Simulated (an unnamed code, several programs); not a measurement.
Ga2BiSb as one 4-atom ordering (R3m) on the zincblende lattice, relaxed with PBE in the unnamed code (plane waves, PAW): space group R3m (No. 160), trigonal; a = 4.484 Å, c = 21.910 Å in the conventional setting, 31.79 Å³ an atom. Sb has 4 Ga at 2.70–2.73 Å; Bi has 4 Ga at 2.76–2.79 Å; Ga has 3 Sb at 2.73 Å and 1 Bi at 2.79 Å; Ga has 1 Sb at 2.70 Å and 3 Bi at 2.76 Å. The cell was then scaled with its shape and fractional coordinates held, which makes it stiffer than a relaxed compression. These are computed values for a spin-unpolarised cell that may be hypothetical; none is a measurement.

```tsv
V (Å³/atom)	E (meV/atom)
29.883	15.59
30.836	3.64
31.790	0.00
33.697	12.63
```

Task: Pass a cubic E = c₀ + c₁u + c₂u² + c₃u³, with u = V − 31.551 Å³, through these points.

Result: c₀ = 0.20, c₁ = -1.789, c₂ = 4.054, c₃ = -0.2428 (meV and Å³).

Task: Where is the minimum, and what bulk modulus follows?

Result: dE/du = 0 at u = +0.225, so V₀ = 31.78 Å³. B = V₀ d²E/dV² = 31.78 × (2c₂ + 6c₃u) = 31.78 × 7.780 = 247 meV/Å³, and 1 meV/Å³ is 0.16022 GPa: 40 GPa. A third-order Birch-Murnaghan fit to all five points gives 31.78 Å³ and 39 GPa.

Task: Predict the energy and the pressure at the withheld volume, 32.744 Å³.

Result: With u = +1.193: E ≈ 3.42 meV and P = −dE/dV ≈ -1.10 GPa. The run gives 3.35 meV and, from its stress, -1.09 GPa.

Timing: 5 of the runs behind this (PBE single point; inputs of 4 atoms) took 6.3 to 7.5 s of wall time each (median 7.2 s), on 2 threads of Arm Neoverse V1. Launch command: `dft run input.yaml --threads 2 --pin off --max-ram 2764MiB --backend cpu --events-out ev --progress --plain --runs-dir out`. The hosts were shared, and the unnamed code was a development build.
